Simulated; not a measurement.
Single sheet of W2C (a trial structure of the M2X type):

```
W C
1.0
     2.85718    0.00000    0.00000
    -1.42859    2.47439    0.00000
     0.00000    0.00000   30.00000
W C
2 1
Direct
  0.33333 0.66667 0.54434
  0.66667 0.33333 0.45566
  0.00000 0.00000 0.50000
```

Computed with DFT PBE+D3(BJ), scalar-relativistic, plane waves, PAW. Settings: cutoff 420 eV, Γ-centred mesh 18×18×1 on the computed 6-atom cell, Gaussian smearing of 0.10 eV; no spin polarisation. The sheet is isolated along c (Coulomb cut-off).

Two copies are stacked at this cell; shifts count in fractions of a and b, turns are about the origin, and heights relax. Binding counts from two free sheets, negative where bound; one atom of each layer keeps its place in the plane.

Q: Order the stackings from most to least strongly bound.
A. Upper layer shifted by (0.333, 0.667)
B. Upper layer shifted by (0.5, 0)
C. Upper layer shifted by (0.667, 0.333)
D. Upper layer turned by 180 degrees and shifted by (0.333, 0.667)
E. Upper layer turned by 180 degrees and shifted by (0, 0)
F. Upper layer turned by 180 degrees and shifted by (0.667, 0.333)
G. Upper layer shifted by (0, 0)

A: A (-502.2 meV/Å²), F (-480.4 meV/Å²), D (-480.4 meV/Å²), G (-454.8 meV/Å²), B (-443.7 meV/Å²), E (-274.0 meV/Å²), C (-265.7 meV/Å²).

Spin–orbit coupling is left out, which can shift energies with elements as heavy as these.

Wall times, where recorded: PBE+D3(BJ) cell relaxation (3 atoms), 2.3 min on one thread of Intel Xeon at 2.5 GHz (Skylake/Cascade Lake); PBE+D3(BJ) relaxation (7 runs, 6 atoms), 2.4 to 7.7 min each on 2 threads of Arm Neoverse V2. This isn't a like-for-like benchmark. The hosts were shared with other jobs. The program was a development build.
